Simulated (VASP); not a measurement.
# CsPbBr3: NMR shieldings

Wanted: the shieldings and field gradients at the nuclei of CsPbBr3. The cell has space group Pm-3m, a computed entry that need not be the common form of this compound. Left out of this account: 1 further run (NMR: a repeat of the first functional). The start is a computed cell from the Materials Project.

Program: VASP 6.6.1. Level of theory: r2SCAN; plane waves and PAW (Pb_d, Cs_sv, Br), in the first sound run; inputs show where later runs differ. Results are calculated unless marked as measured.

## Step 1: Starting point

Symmetry: Pm-3m, No. 221, cubic system. The conventional cell has a = 5.949 Å, b = 5.949 Å, c = 5.949 Å, α = 90.00°, β = 90.00°, γ = 90.00°. Nearest to Pb lie 6 Br at 2.97 Å. Nearest to Cs lie 12 Br at 4.21 Å. Nearest to Br lie 2 Pb at 2.97 Å and 4 Cs at 4.21 Å. Farther neighbours and most contacts between anions are not listed.

Structure file:

```cif
data_structure
_symmetry_space_group_name_H-M 'Pm-3m'
_symmetry_Int_Tables_number 221
_cell_length_a 5.9486
_cell_length_b 5.9486
_cell_length_c 5.9486
_cell_angle_alpha 90.000
_cell_angle_beta 90.000
_cell_angle_gamma 90.000
_cell_volume 210.50
loop_
_atom_site_label
_atom_site_type_symbol
_atom_site_symmetry_multiplicity
_atom_site_Wyckoff_symbol
_atom_site_fract_x
_atom_site_fract_y
_atom_site_fract_z
_atom_site_occupancy
Pb1 Pb 1 b 0.50000 0.50000 0.50000 1
Cs1 Cs 1 a 0.00000 0.00000 0.00000 1
Br1 Br 3 c 0.50000 0.50000 0.00000 1
```

## Step 2: Relaxation

The atoms are relaxed first inside the given cell, which is kept (ISIF = 2), since values at the nuclei depend on the positions.

The input, INCAR:

```
SYSTEM = CsPbBr3
PREC = Accurate
ENCUT = 400
EDIFF = 1E-06
NELM = 100
ISMEAR = 0
SIGMA = 0.05
LREAL = .FALSE.
ALGO = Normal
METAGGA = R2SCAN
LASPH = .TRUE.
NBANDS = 28
LWAVE = .FALSE.
LCHARG = .FALSE.
KPAR = 2
IBRION = 2
NSW = 60
ISIF = 2
EDIFFG = -0.01
```

The input, POSCAR:

```
CsPbBr3
1.0
    5.9486308200      0.0000000000      0.0000000000
    0.0000000000      5.9486308200      0.0000000000
    0.0000000000      0.0000000000      5.9486308200
Pb Cs Br
1 1 3
Direct
    0.5000000000      0.5000000000      0.5000000000
    0.0000000000      0.0000000000      0.0000000000
    0.5000000000      0.5000000000      0.0000000000
    0.5000000000      0.0000000000      0.5000000000
    0.0000000000      0.5000000000      0.5000000000
```

The input, KPOINTS:

```
Automatic mesh
0
Gamma
4 4 4
0 0 0
```

The projector-augmented-wave data sets are Pb_d, Cs_sv and Br (PBE family, release 64).

The run is started by

```
$ mpirun -np 2 vasp_std
```

The program printed:

```text
[banner, memory and clock lines left out]
running    2 mpi-ranks, on    1 nodes
 distrk:  each k-point on    1 cores,    2 groups
 distr:  one band on    1 cores,    1 groups

 POSCAR found type information on POSCAR PbCsBr
 POSCAR found :  3 types and       5 ions
|                                                                             |
|               ----> ADVICE to this user running VASP <----                  |
|                                                                             |
|     You enforced a specific xc type in the INCAR file but a different       |
|     [... a line on the potential file left out ...]
|     I HOPE YOU KNOW WHAT YOU ARE DOING!                                     |
|                                                                             |

 LDA part: xc-table for (None), standard interpolation
 POSCAR, INCAR and KPOINTS ok, starting setup
 FFT: planning ... GRIDC
 FFT: planning ... GRID_SOFT
 FFT: planning ... GRID
 WAVECAR not read
 entering main loop
       N       E                     dE             d eps       ncg     rms          rms(c)
DAV:   1     0.239028583957E+03    0.23903E+03   -0.16669E+04   560   0.116E+03
DAV:   2    -0.980972301693E+02   -0.33713E+03   -0.32573E+03   700   0.291E+02
DAV:   3    -0.137268773971E+03   -0.39172E+02   -0.38950E+02   684   0.112E+02
DAV:   4    -0.138553494768E+03   -0.12847E+01   -0.12815E+01   700   0.262E+01
DAV:   5    -0.138593093014E+03   -0.39598E-01   -0.39579E-01   756   0.389E+00    0.371E+00
DAV:   6    -0.128477729447E+03    0.10115E+02   -0.27343E+00   648   0.257E+01    0.287E+00
DAV:   7    -0.128415342477E+03    0.62387E-01   -0.10192E+00   776   0.516E+00    0.135E+00
DAV:   8    -0.128436369010E+03   -0.21027E-01   -0.40399E-02   700   0.150E+00    0.735E-01
DAV:   9    -0.128451480700E+03   -0.15112E-01   -0.23141E-02   604   0.129E+00    0.172E-01
DAV:  10    -0.128451717031E+03   -0.23633E-03   -0.12075E-03   764   0.253E-01    0.992E-02
DAV:  11    -0.128452259912E+03   -0.54288E-03   -0.79464E-04   588   0.230E-01    0.431E-02
DAV:  12    -0.128452240076E+03    0.19836E-04   -0.68916E-05   672   0.839E-02    0.116E-02
DAV:  13    -0.128452241393E+03   -0.13175E-05   -0.18410E-05   660   0.331E-02    0.247E-03
DAV:  14    -0.128452241248E+03    0.14499E-06   -0.44410E-07   428   0.476E-03
   1 F= -.12845224E+03 E0= -.12845224E+03  d E =-.128452E+03
 curvature:   0.00 expect dE= 0.000E+00 dE for cont linesearch  0.000E+00
 trial: gam= 0.00000 g(F)=  0.000E+00 g(S)=  0.000E+00 ort = 0.000E+00 (trialstep = 0.100E+01)
 search vector abs. value=  0.100E-09
 reached required accuracy - stopping structural energy minimisation
```

It took 36 s on 2 MPI ranks of Intel Xeon 6975P-C (Granite Rapids), shared host; peak memory 0.53 GiB.

Lines that name or quote the potential files are left out of all logs, and their timing lines are given in words.

Parts of OUTCAR (step 2):

```text
ion  position               nearest neighbor table
   1  0.500  0.500  0.500-   3 2.97   4 2.97   5 2.97   3 2.97   4 2.97   5 2.97
   2  0.000  0.000  0.000-
   3  0.500  0.500  0.000-   1 2.97   1 2.97
   4  0.500  0.000  0.500-   1 2.97   1 2.97
   5  0.000  0.500  0.500-   1 2.97   1 2.97

  LATTYP: Found a simple cubic cell.
 ALAT       =     5.9486308200

 Subroutine GETGRP returns: Found 48 space group operations
 (whereof 48 operations were pure point group operations)

The static configuration has the point symmetry O_h .

 Found     10 irreducible k-points:

   k-points           NKPTS =     10   k-points in BZ     NKDIM =     10   number of bands    NBANDS=     28

   dimension x,y,z NGX =    40 NGY =   40 NGZ =   40
   dimension x,y,z NGXF=    80 NGYF=   80 NGZF=   80

   ENCUT  =  400.0 eV  29.40 Ry    5.42 a.u.   9.70  9.70  9.70*2*pi/ulx,y,z

   NELECT =      44.0000    total number of electrons

 k-points in reciprocal lattice and weights: Automatic mesh
   0.00000000  0.00000000  0.00000000       0.016
   0.25000000  0.00000000  0.00000000       0.094
   0.50000000  0.00000000  0.00000000       0.047
   0.25000000  0.25000000  0.00000000       0.188
   0.50000000  0.25000000  0.00000000       0.188
   0.50000000  0.50000000  0.00000000       0.047
   0.25000000  0.25000000  0.25000000       0.125
   0.50000000  0.25000000  0.25000000       0.188
   0.50000000  0.50000000  0.25000000       0.094
   0.50000000  0.50000000  0.50000000       0.016

 average (electrostatic) potential at core
       1-102.5639       2 -55.7794       3 -68.9873       4 -68.9873       5 -68.9873

 E-fermi :   0.9069

 k-point     1 :       0.0000    0.0000    0.0000
  band No.  band energies     occupation
    ...
     18      -1.4354      2.00000
     19      -1.4354      2.00000
     20      -1.3332      2.00000
     21      -1.3332      2.00000
     22      -1.3332      2.00000
     23       4.2886      0.00000
     24       5.3380      0.00000
     25       5.3380      0.00000
     26       6.1565      0.00000
     27       6.1565      0.00000
    ...

 k-point     2 :       0.2500    0.0000    0.0000
  band No.  band energies     occupation
    ...
     18      -1.4976      2.00000
     19      -1.4935      2.00000
     20      -1.3855      2.00000
     21      -1.3855      2.00000
     22      -1.3047      2.00000
     23       4.8125      0.00000
     24       5.3432      0.00000
     25       5.7136      0.00000
     26       5.7681      0.00000
     27       6.3389      0.00000
    ...

 k-point     3 :       0.5000    0.0000    0.0000
  band No.  band energies     occupation
    ...
     18      -1.5735      2.00000
     19      -1.5492      2.00000
     20      -1.4260      2.00000
     21      -1.4260      2.00000
     22      -0.7741      2.00000
     23       3.6420      0.00000
     24       5.6940      0.00000
     25       6.2640      0.00000
     26       6.3206      0.00000
     27       6.3547      0.00000
    ...

  Total       -0.1165547     -0.1165547     -0.1165547      0.0000000      0.0000000     -0.0000000
  in kB       -0.8871344     -0.8871344     -0.8871344      0.0000000      0.0000000     -0.0000000
  external PRESSURE =      -0.8871344 kB  Pullay stress =       0.0000000 kB

  energy-cutoff  :      400.00
  volume of cell :      210.50
      direct lattice vectors                 reciprocal lattice vectors
     5.948630820  0.000000000  0.000000000     0.168105910  0.000000000  0.000000000
     0.000000000  5.948630820  0.000000000     0.000000000  0.168105910  0.000000000
     0.000000000  0.000000000  5.948630820     0.000000000  0.000000000  0.168105910

 POSITION                                       TOTAL-FORCE (eV/Angst)
 -----------------------------------------------------------------------------------
      2.97432      2.97432      2.97432         0.000000      0.000000      0.000000
      0.00000      0.00000      0.00000         0.000000      0.000000      0.000000
      2.97432      2.97432      0.00000         0.000000      0.000000      0.000000
      2.97432      0.00000      2.97432         0.000000      0.000000      0.000000
      0.00000      2.97432      2.97432         0.000000      0.000000      0.000000
 -----------------------------------------------------------------------------------
    total drift:                                0.000000      0.000000     -0.000000

  FREE ENERGIE OF THE ION-ELECTRON SYSTEM (eV)
  ---------------------------------------------------
  free  energy   TOTEN  =      -128.4522412481 eV

  energy  without entropy=     -128.4522412481  energy(sigma->0) =     -128.45224125

 reached required accuracy - stopping structural energy minimisation

[... 3 further parts left out ...]
```

The PAW data sets were made with PBE, which is usual practice but a small mismatch for other functionals. The run keeps the 48 symmetry operations of its start, so it cannot find a distortion of lower symmetry.

The forces vanish from the start, and no atom moves.

Numbers from this step:

```
free energy (TOTEN) : -128.4522 eV
Fermi energy        : 0.9069 eV
pressure            : -0.08871 GPa
```

The forces stay under 1e-4 eV/Å.

## Step 3: Ground state

This step: PBE; plane waves and PAW (Pb_d, Cs_sv, Br) (VASP 6.6.1).

A ground-state run shows first whether the cell has a gap, which the next steps need; its size sets how fine their mesh has to be.

The input, INCAR:

```
SYSTEM = CsPbBr3
PREC = Accurate
ENCUT = 400
EDIFF = 1E-07
NELM = 100
ISMEAR = 0
SIGMA = 0.01
LREAL = .FALSE.
ALGO = Normal
GGA = PE
NBANDS = 28
LORBIT = 11
LWAVE = .FALSE.
LCHARG = .FALSE.
KPAR = 2
```

POSCAR is that of step 2.

KPOINTS is that of step 2.

The run is started by

```
$ mpirun -np 2 vasp_std
```

The program printed:

```text
[banner, memory and clock lines left out]
running    2 mpi-ranks, on    1 nodes
 distrk:  each k-point on    1 cores,    2 groups
 distr:  one band on    1 cores,    1 groups

 POSCAR found type information on POSCAR PbCsBr
 POSCAR found :  3 types and       5 ions
 LDA part: xc-table for (Slater+PW92), standard interpolation
 POSCAR, INCAR and KPOINTS ok, starting setup
 FFT: planning ... GRIDC
 FFT: planning ... GRID_SOFT
 FFT: planning ... GRID
 WAVECAR not read
 entering main loop
       N       E                     dE             d eps       ncg     rms          rms(c)
DAV:   1     0.353254815770E+03    0.35325E+03   -0.16373E+04   560   0.114E+03
DAV:   2     0.230930224496E+02   -0.33016E+03   -0.31929E+03   708   0.284E+02
DAV:   3    -0.152470455251E+02   -0.38340E+02   -0.38141E+02   664   0.111E+02
DAV:   4    -0.164611768375E+02   -0.12141E+01   -0.12119E+01   700   0.260E+01
DAV:   5    -0.164930846085E+02   -0.31908E-01   -0.31894E-01   736   0.352E+00    0.405E+00
DAV:   6    -0.159007419892E+02    0.59234E+00   -0.98870E-01   808   0.963E+00    0.234E+00
DAV:   7    -0.158483061470E+02    0.52436E-01   -0.51078E-01   820   0.386E+00    0.102E+00
DAV:   8    -0.158588046475E+02   -0.10499E-01   -0.61073E-02   684   0.204E+00    0.184E-01
DAV:   9    -0.158584236064E+02    0.38104E-03   -0.91054E-03   792   0.744E-01    0.104E-01
DAV:  10    -0.158587623403E+02   -0.33873E-03   -0.10437E-03   664   0.167E-01    0.483E-02
DAV:  11    -0.158588545920E+02   -0.92252E-04   -0.20285E-04   668   0.114E-01    0.818E-03
DAV:  12    -0.158588564601E+02   -0.18681E-05   -0.35606E-05   852   0.519E-02    0.924E-03
DAV:  13    -0.158588560160E+02    0.44404E-06   -0.46232E-06   788   0.137E-02    0.308E-03
DAV:  14    -0.158588562039E+02   -0.18789E-06   -0.77375E-07   764   0.719E-03    0.119E-03
DAV:  15    -0.158588562410E+02   -0.37063E-07   -0.33444E-08   408   0.128E-03
   1 F= -.15858856E+02 E0= -.15858856E+02  d E =-.480759E-15
```

It took 12 s on 2 MPI ranks; peak memory 0.49 GiB.

From OUTCAR (step 3):

```text
The static configuration has the point symmetry O_h .

 Found     10 irreducible k-points:

   NELECT =      44.0000    total number of electrons

 E-fermi :   0.9128

 k-point     1 :       0.0000    0.0000    0.0000
  band No.  band energies     occupation
    ...
     18      -1.0361      2.00000
     19      -1.0361      2.00000
     20      -0.9370      2.00000
     21      -0.9370      2.00000
     22      -0.9370      2.00000
     23       4.0446      0.00000
     24       5.2033      0.00000
     25       5.2033      0.00000
     26       5.9439      0.00000
     27       5.9439      0.00000
    ...

 k-point     2 :       0.2500    0.0000    0.0000
  band No.  band energies     occupation
    ...
     18      -1.0996      2.00000
     19      -1.0961      2.00000
     20      -0.9893      2.00000
     21      -0.9893      2.00000
     22      -0.9278      2.00000
     23       4.5692      0.00000
     24       5.1781      0.00000
     25       5.5675      0.00000
     26       5.6223      0.00000
     27       6.1365      0.00000
    ...

  Total        0.7639894      0.7639894      0.7639894      0.0000000      0.0000000     -0.0000000
  in kB        5.8149618      5.8149618      5.8149618      0.0000000      0.0000000     -0.0000000
  external PRESSURE =       5.8149618 kB  Pullay stress =       0.0000000 kB

 POSITION                                       TOTAL-FORCE (eV/Angst)
 -----------------------------------------------------------------------------------
      2.97432      2.97432      2.97432         0.000000      0.000000      0.000000
      0.00000      0.00000      0.00000         0.000000      0.000000      0.000000
      2.97432      2.97432      0.00000         0.000000      0.000000      0.000000
      2.97432      0.00000      2.97432         0.000000      0.000000      0.000000
      0.00000      2.97432      2.97432         0.000000      0.000000      0.000000
 -----------------------------------------------------------------------------------
    total drift:                               -0.000000      0.000000     -0.000000

  FREE ENERGIE OF THE ION-ELECTRON SYSTEM (eV)
  ---------------------------------------------------
  free  energy   TOTEN  =       -15.8588562410 eV

  energy  without entropy=      -15.8588562410  energy(sigma->0) =      -15.85885624

 total charge
# of ion       s       p       d       tot
------------------------------------------
    1        1.506   0.451   9.850  11.807
    2        1.838   4.712   0.010   6.560
    3        1.610   3.255   0.007   4.871
    4        1.610   3.255   0.007   4.871
    5        1.610   3.255   0.007   4.871
--------------------------------------------------
tot          8.173  14.926   9.880  32.980

[... 8 parts as in an earlier step ...]

[... 5 further parts left out ...]
```

The gap is read on the k-mesh alone, so it is an upper bound where the band edges lie off the mesh.

This step gave:

```yaml
free_energy_toten: -15.86 eV
fermi_energy: 0.9128 eV
pressure: 0.5815 GPa
gap_on_the_k_mesh: 1.687 eV
least_direct_gap_on_the_k_mesh: 1.687 eV
```

The cell has a gap of 1.69 eV on this mesh. Spin-orbit coupling is left out, which can shift or reorder these edges.

(Part 1 of 5 ends here.)

[Lines on the potential files, build, host, timing and source positions are cut from VASP's logs without a mark.]

[Logs are printed without paths, hosts, clocks, repeated set-up lines and the standing remarks that a program may print on its own settings, such as how far it seeks lower states.]

[Hosts, paths, dates, database ids (printed as entryN), source tags and the programs' standing remarks are cut or masked in the printed files.]
